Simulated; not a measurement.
AlBSb2, ordered on the zincblende lattice (Cm) with 8 atoms a cell was put through the program (plane waves). Cell and atoms come from a relaxation with r2SCAN.

The cell:
```
CELL_PARAMETERS angstrom
6.64817 -2.00216 0.02222
6.64817 2.00216 0.02222
-1.18591 0.00000 7.02748
ATOMIC_POSITIONS crystal
B 0.99652 0.99652 0.97901
Al 0.50370 0.50370 0.50158
B 0.25499 0.25499 0.76682
Al 0.74614 0.74614 0.24601
Sb 0.54546 0.54546 0.14773
Sb 0.07865 0.07865 0.71670
Sb 0.82075 0.82075 0.91926
Sb 0.30380 0.30380 0.47289
```

What the program printed (shortened):
```
scf.n_extra_bands = 6 over 36 filled bands (N_el = 72.0): the run solves 42 bands
Functional definition: r2SCAN
Crystal: 8 atoms, lattice volume = 187.186 Å³
Basis set: ecut = 500 eV, 4761 PW (Γ)
Symmetry: 2 space group operations
Space group: Cm (ITA 8)
k-points: 47 of 144 (time reversal used)
preconditioner: auto → Resta (q_TF=auto, 2.327 Å⁻¹)  ε∞=4.7  [insulator: Δε(μ)=0.381 eV  ℏωp=15.4 eV]
SCF converged after 7 iterations
Free energy (F): -27389.104586 eV
Fermi energy:    8.343190 eV
--- Forces (eV/Å), atoms counted from 1 ---
  atom   1  B       0.00026      0.00000    -0.00018
  atom   2  Al    -0.00032      0.00000    -0.00050
  atom   3  B       0.00032      0.00000      0.00052
  atom   4  Al    -0.00031      0.00000      0.00037
  atom   5  Sb    -0.00012      0.00000    -0.00006
  atom   6  Sb      0.00001      0.00000      0.00005
  atom   7  Sb    -0.00007      0.00000    -0.00030
  atom   8  Sb      0.00019      0.00000      0.00009
--- Stress (GPa, compression-positive) ---
       -0.003668       0.000000       0.000810
        0.000000       0.000588       0.000000
        0.000822       0.000000       0.000270
  P = ⅓ Tr σ = -0.0009 GPa (-0.009 kbar)
--- Band table (eV; the first three rows and the last of 47) ---
  k-point 0: bands = […, 5.4937, 6.5304, 7.2738, 7.8515, 7.9208, 8.3432, 8.8927, 9.2290, 10.2438, 10.5312, …]
  k-point 1: bands = […, 5.5524, 5.6080, 6.5384, 7.1665, 7.5078, 7.9393, 9.3500, 9.6059, 10.6222, 10.8996, …]
  k-point 2: bands = […, 5.2431, 5.7313, 6.3845, 6.7707, 7.0948, 7.5576, 9.5456, 9.7020, 10.6419, 10.8742, …]
  k-point 46: bands = […, 5.2078, 5.7609, 5.9651, 6.2257, 7.1944, 7.9044, 9.2138, 9.6088, 10.3550, 10.9432, …]
```

bands.tsv, columns around the gap (it counts bands from 0):
```tsv
# k_distance	band_31	band_32	band_33	band_34	band_35	band_36	band_37	band_38	band_39
# fermi_ev = 8.343190
# [0, 0, 0] at k_distance = 0.000000
# [-0.2732935923, 0.2732935923, 0] at k_distance = 0.857653
# [0.2732935923, 0.7267064077, 0] at k_distance = 1.358430
# [0.5, 0.5, 0] at k_distance = 2.069882
# [0.5, 0.5, -0.5] at k_distance = 2.516677
# [0.2662053307, 0.7337946693, -0.5] at k_distance = 3.250374
# [-0.2662053307, 0.2662053307, -0.5] at k_distance = 3.740015
# [0, 0, -0.5] at k_distance = 4.575423
# [0, 0.5, -0.5] at k_distance = 5.395712
# levels_relative_to = fermi_ev
0.000	-1.813	-1.069	-0.492	-0.422	0.000	0.549	0.886	1.901	2.188
0.858	-3.644	-3.623	-2.852	-2.609	-1.783	1.455	1.653	2.261	3.344
1.358	-3.644	-3.623	-2.852	-2.609	-1.783	1.455	1.653	2.261	3.344
2.070	-1.752	-1.406	-1.211	-0.812	-0.505	0.366	0.562	1.013	1.961
2.517	-2.582	-2.378	-2.117	-1.149	-0.439	0.871	1.266	2.012	2.600
3.250	-3.060	-3.056	-2.636	-2.240	-1.897	0.841	0.919	1.558	1.743
3.740	-3.060	-3.056	-2.636	-2.240	-1.897	0.841	0.919	1.558	1.743
4.575	-2.612	-1.959	-1.573	-1.248	-0.786	1.202	1.359	2.299	2.531
5.396	-3.284	-2.860	-2.643	-1.744	-1.645	0.700	0.916	0.951	1.486
```
In order the rows are Γ, C, C₂, Y₂, M₂, D, D₂, A, L₂.

Q: What input produced it? Give the YAML.

A:
```yaml
crystal:
  # lattice and atoms as above
kpoints:
  mp_grid: { grid: [6, 6, 4] }
  band_path:
    path:
      - [0.0, 0.0, 0.0]
      - [-0.2732935923, 0.2732935923, 0.0]
      - [0.2732935923, 0.7267064077, 0.0]
      - [0.5, 0.5, 0.0]
      - [0.5, 0.5, -0.5]
      - [0.2662053307, 0.7337946693, -0.5]
      - [-0.2662053307, 0.2662053307, -0.5]
      - [0.0, 0.0, -0.5]
      - [0.0, 0.5, -0.5]
    npoints: 1
hamiltonian:
  xc: r2scan
scf:
  occupations: { method: fixed }
  n_extra_bands: 6
output:
  forces: true
  stress: true
  eigenvalues: true
```
A single point prints forces and stress when the output block asks for them. Not every key shows in the log; this is the file that was used, less any keys that only write grids.

Run as `dft run input.yaml --threads 4 --pin off --max-ram 6451MiB --backend cpu --events-out ev --progress --plain --runs-dir out`. It took 28 s on 4 threads of Arm Neoverse V1 (shared host); peak host memory 1.2 GiB.

Values at 0 K without nuclear motion; spin polarisation is off, and the phase may be a hypothetical one.

Spin-orbit coupling is left out, which matters wherever the heavy atoms make up the band edges.
